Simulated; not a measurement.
The elements of this relaxed trial crystal are hidden behind letters.

```
lattice vectors (Å)
   2.9964    0.0000    0.0000
  -1.4982    2.5950    0.0000
   0.0000    0.0000    7.3075
fractional positions
X 0.0000 0.0000 0.5000
Z 0.6667 0.3333 0.8395
Z 0.3333 0.6667 0.1605
Q 0.3333 0.6667 0.6840
Q 0.6667 0.3333 0.3160
Q 0.0000 0.0000 0.0000
```

These are results of an electronic-structure code, DFT PBE, scalar-relativistic, plane waves, PAW, not measurements. The final run on the 6-atom cell used 420 eV, a Γ-centred 12×12×4 mesh, 0.02 eV smearing and no spin polarisation.

* Space group: P-3m1 (No. 164)
* Conventional cell: a = 2.996 Å, c = 7.307 Å
* Volume per atom: 9.47 Å³
* Density: 4.12 g/cm³
* Formation energy: −1.350 eV/atom
* Gap on the 12×12×4 mesh of the 6-atom cell: 1.07 eV

Energies are uncorrected and count from the elements' standard states at the same level.

Question: X is a d-block element of period 4, Z is a p-block element of period 3 and Q is a p-block element of period 2. Which elements are they?

Answer: X = Sc, Z = Al, Q = N, so the formula is ScAl2N3. Density times volume gives a mean mass of 4.12 × 9.47/1.6605 = 23.5 u per atom, and this set has 23.5 u. Around Sc lie 6 N at 2.19 Å, 6 Sc at 3.00 Å and 6 Al at 3.02 Å; Al is surrounded by 6 N at 2.07–2.09 Å, 9 Al at 2.91–3.00 Å and 3 Sc at 3.02 Å; around N on a site of symmetry 3m lie 3 Al at 2.07 Å and 3 Sc at 2.19 Å; 1 more site not described. Other sets within the hints have nearly the same mass, so mass alone doesn't settle it; this one was computed.

Kohn–Sham gaps at this level usually fall short of measured ones. Symmetry constrained the relaxation, so the result can be a saddle point. Another cell of ScAl2N3 relaxed alike, in Cmc2_1, lies 88 meV/atom lower, so this cell isn't the stable form at this level.

Wall times, where recorded: PBE single point (6 atoms), 0.94 s; PBE cell relaxation (4 runs, 6 to 12 atoms), 2.4 to 60 s each. They ran on one thread of Intel Xeon 6975P-C (Granite Rapids). Launch command: `dft run input.yaml --threads 1 --pin off --max-ram 2560MiB --backend cpu --events-out ev --progress --plain --runs-dir out`. The times give a sense of scale, and aren't a controlled comparison. The hosts were shared, and the program was a development build.
